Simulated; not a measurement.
**Two states of CuMoO₂**

```yaml
crystal:
  lattice:
    - [0.79960, -1.41733, -2.69463]
    - [5.39675, 4.67195, -2.69463]
    - [6.19635, 0.00000, 0.00000]
  atoms:
    - { symbol: Cu, position: [0.00000, 0.00000, 0.00000] }
    - { symbol: Cu, position: [0.50000, 0.50000, 0.50000] }
    - { symbol: Mo, position: [0.25000, 0.25000, 0.25000] }
    - { symbol: Mo, position: [0.75000, 0.75000, 0.75000] }
    - { symbol: O, position: [0.33335, 0.55555, 0.77775] }
    - { symbol: O, position: [0.83335, 0.05555, 0.27775] }
    - { symbol: O, position: [0.16665, 0.94445, 0.72225] }
    - { symbol: O, position: [0.66665, 0.44445, 0.22225] }
```

Method: PBE, with U_eff = 1.74 eV on Cu d (all-electron-ortho-atomic projectors); PAW, plane waves to 420 eV, 6×6×6 Γ-centred mesh, fermi-dirac occupations (width 0.1 eV), atoms fixed.

State A: Mo3 up, Mo4 up (collinear spin). State B: Mo3 up, Mo4 down (collinear spin).

Question: Which state is lower, and how do they differ?

Answer: State B is lower by 57.1 meV an atom at zero smearing; in free energy at this smearing B lies -50.5 meV an atom from A.

```json
{"state": "A", "free energy (meV/atom)": "50.5", "largest moment in a small sphere (μB)": "1.42", "net moment (μB/cell)": "5.16", "gap on mesh (eV)": "metal", "pressure (GPa)": "7.4", "largest force (eV/Å)": "1.42"}
{"state": "B", "free energy (meV/atom)": "0.0", "largest moment in a small sphere (μB)": "1.34", "net moment (μB/cell)": "0.00", "gap on mesh (eV)": "metal", "pressure (GPa)": "5.6", "largest force (eV/Å)": "1.94"}
```

Origin: a known structure type with other elements, at an estimated volume, so it need not be a known compound. Caveats: the k mesh is coarse if the cell is a metal; atoms or cell far from equilibrium.

Two timed runs behind this (inputs of 8 atoms) took 2 min of wall time each, on one thread (processor not recorded). The program was a development build.
